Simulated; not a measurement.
The guess for Al₂GaN₃ was proposed by analogy with related compounds (P6_3mc, No. 186). Its size is a guess.

```
Al Ga N
1.0
     3.20685    0.00000    0.00000
    -1.60342    2.77721    0.00000
     0.00000    0.00000   15.52196
Al Ga N
4 2 6
Direct
  0.66667 0.33333 0.16667
  0.66667 0.33333 0.83333
  0.33333 0.66667 0.66667
  0.33333 0.66667 0.33333
  0.33333 0.66667 0.00000
  0.66667 0.33333 0.50000
  0.33333 0.66667 0.12700
  0.33333 0.66667 0.79370
  0.66667 0.33333 0.96030
  0.66667 0.33333 0.62700
  0.66667 0.33333 0.29370
  0.33333 0.66667 0.46030
```

These are results of an electronic-structure code, DFT PBE, scalar-relativistic, plane waves, PAW, not measurements. Cutoff 420 eV, Gaussian smearing, Γ-centred meshes. Cell and atoms relax first on a coarse mesh, the cell is then made exact in the group found at 0.06 to 0.08 Å, and last on a converged mesh; the steps can't lower the symmetry of their start. No spin polarisation.

A guess keeps its type if space group and coordination stay and the shape of the cell changes little (axis ratios within about 15 %, angles within 6°); the volume may change.

Question: Does this structure survive the relaxation?

Answer: It keeps its type. The symmetry stays P6_3mc (No. 186). The volume per atom shrinks by 4.4 %, from 11.5 to 11.0 Å³. The shortest distance goes from 1.95 Å (Al–N and Ga–N) to 1.91 Å (Al–N). The ratio c/a of the conventional cell changes by a factor of 1.00. Counting neighbours within 15 % of an atom's shortest distance, the start has Al 4, Ga 4, N 4 and the end Al 4, Ga 4, N 4.

The last run used a 12×12×2 mesh (in the run's order of axes) for its 12-atom cell and Gaussian smearing of 0.02 eV. Symmetry constrained the relaxation, so the result can be a saddle point.

Run times: of two of the runs behind this (PBE cell relaxation; inputs of 12 atoms), the shorter took 21 s of wall time and the longer 2.9 min, on one thread of Arm Neoverse N1. Launch command: `dft run input.yaml --threads 1 --pin off --max-ram 2560MiB --backend cpu --events-out ev --progress --plain --runs-dir out`. The hosts were shared with other jobs. The program was a development build.
